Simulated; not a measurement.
Structures of Li₃Y: which is lowest?

Plane-wave DFT with scalar-relativistic PAW potentials, cutoff 420 eV, Γ-centred meshes chosen by cell and gap, Gaussian smearing with energies taken to zero width. Every cell was relaxed (cell and atoms) in a run of its own, within the symmetry of its start. Functional: PBE.

Relaxed structures (starts from databases or built by putting these elements on another compound's sites):
A. Cmcm, 8 atoms in the computed cell, a = 10.318 Å, b = 10.565 Å, c = 3.448 Å; sites (symmetry × multiplicity) Li ..m × 8 + m2m × 4, Y m2m × 4; start: built
B. Pm-3m, 4 atoms in the computed cell, a = 4.615 Å; sites (symmetry × multiplicity) Li 4/mm.m × 3, Y m-3m × 1; start: built
C. Pm-3n, 8 atoms in the computed cell, a = 5.612 Å; sites (symmetry × multiplicity) Li -4m.2 × 6, Y m-3. × 2; start: built

Rank them by energy. Could pressure change the order?

```csv
structure,group,E − E(lowest) (meV/atom),V (Å³/atom),gap on mesh (eV)
A,Cmcm,0.0,23.49,0.00
C,Pm-3n,59,22.10,0.00
B,Pm-3m,137,24.58,0.00
```

A is lowest, 59 meV/atom under C. C is denser by 1.39 Å³/atom, so pressure favours it: ΔE/ΔV, with ΔE in eV and 1 eV/Å³ = 160.2 GPa, gives about 7 GPa for equal enthalpy if both cells were rigid, a rough figure since the two compress differently. Other structures may lie lower than all of these, and vibrations aren't counted.

Cost: 3 timed runs behind this (PBE cell relaxation; inputs of 4 to 8 atoms) took 5.8 s to 1.9 min of wall time each, on one thread of Arm Neoverse V1 or Intel Xeon 6975P-C (Granite Rapids). Launch command: `dft run input.yaml --threads 1 --pin off --max-ram 2560MiB --backend cpu --events-out ev --progress --plain --runs-dir out`. The hosts were shared with other jobs. The program was a development build.
